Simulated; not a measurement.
All numbers below come from DFT PBE, scalar-relativistic, plane waves, PAW. All cells share a 420 eV cutoff and Γ-centred k meshes spaced at most about 0.3 Å⁻¹ (about 0.25 or finer for metals, 2π included). No spin polarisation in the final relaxations.

All energies are static (0 K, no zero-point motion). All come from trial cells, and lower structures may exist.

Question: Order these relaxed structures of Ta2Mo by energy, lowest first, with the energy over the lowest of them.
A. Space group Fm-3m (No. 225), cubic, a = 6.262 Å. Ta is surrounded by 4 Mo at 2.71 Å and 6 Ta at 3.13 Å; Mo has 8 Ta at 2.71 Å.
B. Space group P4/mmm (No. 123), tetragonal, a = 4.377 Å, c = 3.172 Å. Ta has 4 Mo at 2.70 Å and 6 Ta at 3.10–3.17 Å; Mo has 8 Ta at 2.70 Å and 2 Mo at 3.17 Å.
C. Space group Fd-3m (No. 227), cubic, a = 7.600 Å. Ta has 6 Ta at 2.69 Å and 6 Mo at 3.15 Å; around Mo lie 12 Ta at 3.15 Å and 4 Mo at 3.29 Å.

Answer: C (0 meV/atom), A (244 meV/atom), B (282 meV/atom). Forms: C cubic Laves (C15) type, Fd-3m; A fluorite type, Fm-3m; B P4/mmm. Counting all near atoms (those within 1.25 times the shortest distance at each site; a plus sign parts nearer from farther groups): C has Ta 6+6, Mo 16; A has Ta 4+6, Mo 8; B has Ta 4+6, Mo 8+2. Even the lowest lies +0.39 eV/atom against the elements.

These runs have no spin–orbit coupling, which can matter for Ta. Cells relaxed within their symmetry can be saddle points. Some structure types and database cells were kept out of the candidates from the start, so a known form may be missing.

Time and hardware: 3 of the runs behind this (PBE cell relaxation; inputs of 3 to 6 atoms) took 8.8 to 33 s of wall time each, on one thread of Intel Xeon 6975P-C (Granite Rapids). Launch command: `dft run input.yaml --threads 1 --pin off --max-ram 2560MiB --backend cpu --events-out ev --progress --plain --runs-dir out`. The hosts were shared with other jobs. The program was a development build.
